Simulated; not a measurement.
RbH, CsCl type (r2SCAN geometry), in the program:

```cif
data_structure
_symmetry_space_group_name_H-M 'Pm-3m'
_symmetry_Int_Tables_number 221
_cell_length_a 3.5684
_cell_length_b 3.5684
_cell_length_c 3.5684
_cell_angle_alpha 90.000
_cell_angle_beta 90.000
_cell_angle_gamma 90.000
_cell_volume 45.44
loop_
_atom_site_label
_atom_site_type_symbol
_atom_site_symmetry_multiplicity
_atom_site_Wyckoff_symbol
_atom_site_fract_x
_atom_site_fract_y
_atom_site_fract_z
_atom_site_occupancy
Rb1 Rb 1 a 0.00000 0.00000 0.00000 1
H1 H 1 b 0.50000 0.50000 0.50000 1
```

G0W0@PBE with 249 empty bands, a screening cutoff of 180 eV and a 6×6×6 mesh (PAW, contour deformation) gives 4.365 eV over the mesh points, from a PBE gap of 2.370 eV; it sums over 254 bands with 251 plane waves in the screening and a wave cutoff of 420 eV. No extrapolation in bands, cutoff or mesh was made for G0W0. (Calculated; spin-unpolarised; the phase may be known or hypothetical.)

(1) Estimate the gap with empty bands 483, screening cutoff 260 eV.

(2) Estimate the gap with starting point r2SCAN, with them a wave cutoff of 500 eV.

(3) Estimate the gap with starting point PBE0.

Results:

(1) 4.384 eV (+0.019 eV), from a Kohn-Sham gap of 2.370 eV.

(2) 4.746 eV (+0.381 eV), from a Kohn-Sham gap of 2.942 eV.

(3) 5.202 eV (+0.837 eV), from a Kohn-Sham gap of 4.010 eV.

Spin-orbit coupling is left out.

Timing: 4 timed runs behind this (inputs of 2 atoms) took 8.7 to 31 s of wall time each, on one NVIDIA H100 GPU, with 2 threads of AMD EPYC 7R13 (Zen 3). The hosts were shared, so the times are rough. The program was a development build.
